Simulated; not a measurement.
input.yaml

```yaml
crystal:
  lattice:
    - [2.7768706464, 0.0, 0.0]
    - [-1.3884353232, 2.4048405228, 0.0]
    - [0.0, 0.0, 4.4788142384]
  atoms:
    - { symbol: Re, position: [0.3333333333, 0.6666666667, 0.25] }
    - { symbol: Re, position: [0.6666666667, 0.3333333333, 0.75] }
hamiltonian:
  xc: pbe
  pseudopotentials:
    kind: paw
    paw:
      Re: "pseudopotentials/Re.paw"
basis:
  ecutwfc: 420
  fft_grid_basis: typed
kpoints:
  mp_grid: { grid: [21, 21, 12], shift: [0, 0, 0] }
magnetization:
  spin_polarized: false
scf:
  occupations: { method: fermi_dirac, width: 0.1 }
```

Terminal output

```
Engine: dft, x86_64-unknown-linux-gnu
Pseudopotentials: kind: paw
Pseudopotential: Re, paw, valence charge 15, recommended cutoff 420 eV (normal) 
Functional definition: PBE
  parameter kappa = 0.804
  parameter beta = 0.06672455060314922
  exchange = pbe_x(kappa = kappa, mu = beta*pi^2/3)
  correlation = pbe_c(beta = beta)
Crystal: 2 atoms, lattice volume = 29.909 Å³
Basis set: ecut = 420 eV, 579 PW (Γ)
Bands: 19, of which v1, the nominal top of the filled ones, is band 15 counted from 1 (14 counted from 0)
Symmetry: 24 space group operations
Space group: P63/mmc (ITA 194), of the structure as read, at distance tolerance 3.1e-5 Å
k-points: 336 of 5292
Non-local potential: Re, projectors of the file, l = 0: 3, l = 1: 2, l = 2: 2, l = 3: 1
PAW form: soft (Blöchl's): semilocal exchange-correlation on the pseudo side does not see the compensation charge
PAW one-centre angular grid: Re, 590 points (default); XC on 64 Gauss nodes
Initial density: superposition of atomic densities (neutral atoms: chi_scale 0, normalization atom), corrected by the library's trained network
Initial wavefunctions: pseudopotential atomic-orbital guess
Functional: x = pbe(κ = 0.804, μ = 0.2195149727645171), c = pbe(β = 0.06672455060314922)
SCF iter   1: F=—  HF=-21736.176754 eV  |F-HF|=—  |Δ(HF+E_count)|=         —  Δρ=7.70e-3  dr2=6.11e-3  ethr=1.77e-3  ⟨swp⟩=5.1  Hψ=28119  notcnv=0
SCF iter   2: F=—  HF=-21736.179411 eV  |F-HF|=—  |Δ(HF+E_count)|=   2.66e-3  Δρ=4.61e-3  dr2=2.30e-3  ethr=2.04e-5  ⟨swp⟩=1.4  Hψ=9887  notcnv=0
SCF iter   3: F=—  HF=-21736.180549 eV  |F-HF|=—  |Δ(HF+E_count)|=   1.14e-3  Δρ=2.46e-4  dr2=6.21e-6  ethr=7.68e-6  ⟨swp⟩=2.3  Hψ=8536  notcnv=0
SCF iter   4: F=—  HF=-21736.180550 eV  |F-HF|=—  |Δ(HF+E_count)|=   5.94e-7  Δρ=5.71e-5  dr2=5.05e-7  ethr=2.07e-8  ⟨swp⟩=2.0  Hψ=10650  notcnv=0
iter 5 did not close the SCF: its close was put off for the readings that it lacked (scf_convergence_deferred on its scf_iter line)
SCF iter   5: F=-21736.180550 eV  HF=-21736.180550 eV  |F-HF|=5.30e-9  |Δ(HF+E_count)|=   5.19e-8  Δρ=1.05e-5  dr2=1.85e-8  ethr=1.68e-9  ⟨swp⟩=3.0  Hψ=11994  notcnv=0
SCF iter   6: F=-21736.180550 eV  HF=-21736.180550 eV  |F-HF|=3.27e-11  |Δ(HF+E_count)|=   1.08e-9  Δρ=3.01e-6  dr2=7.88e-10  ethr=6.16e-11  ⟨swp⟩=1.0  Hψ=18577  notcnv=0
SCF 1 converged in 6 iterations: F = -21736.180550 eV  dr2 = 7.88e-10
SCF converged after 6 iterations
Free energy (F): -21736.180550 eV
Harris-Foulkes:  -21736.180550 eV  (|F-HF|=3.27e-11)
Internal energy: -21736.124888 eV  (E = F + TS)
E sigma→0 (E₀):  -21736.152719 eV
Entropy (-TS):   -0.055662 eV (-27.831 meV/atom)
Fermi energy:    23.540233 eV
--- Per-component energies (eV) ---
  E_band       = -155.736141
  E_kinetic    = 1081.124277
  E_local      = -1542.006744  (includes V_loc(G=0)·N_el)
  E_nonlocal   = 96.885147
  E_hartree    = 551.422141
  E_xc         = -807.705628
  E_vxc        = -607.835197  (∫ρ·V_xc dr)
  E_paw        = -17317.857495  (= ΣΔE_a)
  E_vpaw       = -286.747647  (= ΣTr[D̂ρ^β])
  E_aug_tail   = -0.000151  (compensation charges beyond the density's cutoff)
  E_ewald      = -3797.986435
  E_smearing   = -0.055662  (= −TS)
  E_closure    = 0.000000  (closes the sum)
  Σ components = -21736.180550   (vs F -21736.180550, Δ=0.00e0)
```

Cost: the run behind this (2 atoms in its input) needed 9.5 s of wall time on one thread (processor not recorded). The program was a development build.
